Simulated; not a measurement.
# Structure optimisation: silver, beta-Sn type

Method: DFT, LDA (PW92), plane waves (420 eV) with PAW, scalar-relativistic. The PAW files were generated under PBE, with cores re-solved for the functional.

k-point mesh 13×13×9, Fermi-Dirac smearing 0.1 eV, no spin polarisation. Cell and atoms relax.

Starting structure:

```cif
data_structure
_symmetry_space_group_name_H-M 'P 1'
_symmetry_Int_Tables_number 1
_cell_length_a 3.8516
_cell_length_b 3.8516
_cell_length_c 3.8516
_cell_angle_alpha 97.454
_cell_angle_beta 97.454
_cell_angle_gamma 137.779
_cell_volume 35.82
loop_
_atom_site_label
_atom_site_type_symbol
_atom_site_fract_x
_atom_site_fract_y
_atom_site_fract_z
_atom_site_occupancy
Ag1 Ag 0.00000 0.00000 0.00000 1
Ag2 Ag 0.75000 0.25000 0.50000 1
```

Q: The pressure at the start is -1.5 GPa. By how much does the volume change?

A: From 17.91 to 16.02 Å³ per atom, -10.6 %. The final cell has a = 2.815 Å, c = 4.668 Å (c/a = 1.658).

The cell has left the beta-Sn structure type; it ends in P6_3/mmc.

Q: How much energy does the relaxation gain?

A: 310.8 meV per atom.

The k-point mesh keeps fewer symmetry operations than the starting structure has, so the cell can leave it.

The run behind this (2 atoms in its input) took 78 s (wall time) on 2 threads (processor not recorded). The program was a development build.
